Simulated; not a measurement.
System: ZnO (zinc blende type), 2 atoms in the cell.

```xyz
2
Lattice="0.0000 2.3100 2.3100 2.3100 0.0000 2.3100 2.3100 2.3100 0.0000" Properties=species:S:1:pos:R:3 pbc="T T T"
Zn    0.0000    0.0000    0.0000
O     1.1550    1.1550    1.1550
```

These are results of HSE06, plane waves, PAW datasets (generated soft set 1) in a development build, not measurements.

Cutoff 420 eV; exchange singularity: regularized; k-mesh 8×8×8 Γ-centred; Fermi–Dirac smearing of 0.02 eV; no spin polarisation.

How large is the gap on this mesh, is it direct, and where do the band edges lie (fractions of the reciprocal vectors of this cell)?

2.30 eV, direct at (0.000, 0.000, 0.000).

List the levels near the gap at (0.000, 0.000, 0.000), (0.000, 0.000, -0.500), (0.000, 0.125, -0.375), (0.000, 0.250, 0.375), (0.000, 0.250, -0.375), in eV from the top of the valence band (v1 is the highest filled band, c1 the lowest empty one).


```
                     k     v4     v3     v2     v1    c1     c2     c3
 (0.000, 0.000, 0.000)  -5.59   0.00   0.00   0.00  2.30  15.40  15.40
(0.000, 0.000, -0.500)  -5.52  -4.99  -0.80  -0.80  7.31   9.83  15.04
(0.000, 0.125, -0.375)  -5.47  -4.37  -1.35  -0.81  7.52  10.19  13.76
 (0.000, 0.250, 0.375)  -5.50  -3.00  -1.51  -1.41  6.61  11.52  13.49
(0.000, 0.250, -0.375)  -5.32  -4.40  -2.39  -1.23  9.14   9.60  12.45
```

This cubic structure is a model: it isn't the usual form of the substance at ambient conditions, and such phases are metastable or hypothetical.
